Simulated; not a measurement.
Runs of the program on TiSe. It takes space group Pm-3m (No. 221, cubic). Conventional cell: a = 3.403 Å, b = 3.403 Å, c = 3.403 Å, α = 90.00°, β = 90.00°, γ = 90.00°. Ti (site symmetry m-3m) has 8 Se at 2.95 Å as nearest neighbours. Se (site symmetry m-3m) is surrounded by 8 Ti at 2.95 Å. The cell comes from a database or a generator and needn't be the stable form of this composition.

```csv
task,level,points for each segment of the path,screening (1/Å),share of exact exchange,gap on the mesh (eV),pressure (GPa)
band structure,HSE03,4,-,-,none,-15.8
band structure,HSEsol,4,-,-,none,-18.9
single point,HSE06 form with a typed share of exact exchange,-,0.2,0.15,none,-15.2
single point,HSE06 form with a typed share of exact exchange,-,0.2,0.4,none,(b)
single point,HSE06 form with a typed share of exact exchange,-,0.2,0.2,none,(a)
```

Alike in all rows: potentials or basis built-in PAW; no spin polarisation; cell as given; k mesh 4 × 4 × 4; cutoff (eV) 420; smearing fermi-dirac 0.05 eV; the mesh is coarse, so values aren't converged.

Problem. Fill in the values left out.

Solution. (a) -15.7; (b) -17.6.

Caveats: all runs use coarse meshes; the PAW data sets come from PBE, with cores solved anew for the run's functional, which leaves a small shift of forces and pressure; the thresholds are loose for stress; so large a pressure means that the cell lies far from this level's equilibrium, or that cutoff or potentials fall short (some runs).

A k mesh can miss the band edges, and the runs leave out spin-orbit coupling on Se.

A gap of «none» marks a metal or a gap under the smearing width.

Cost: 5 timed runs behind this (inputs of 2 atoms) took 11 s to 1.7 min of wall time each (median 19 s), on 2 threads of AMD EPYC 7R13 (Zen 3) or Intel Xeon Platinum 8259CL (Skylake/Cascade Lake), plus one NVIDIA H100 GPU for 4 of the runs. Among them: HSEsol band structure, 26 s on one NVIDIA H100 GPU, with 2 threads; HSE03 band structure, 1.7 min on 2 threads. This isn't a like-for-like benchmark. The hosts were shared with other jobs. The program was a development build.
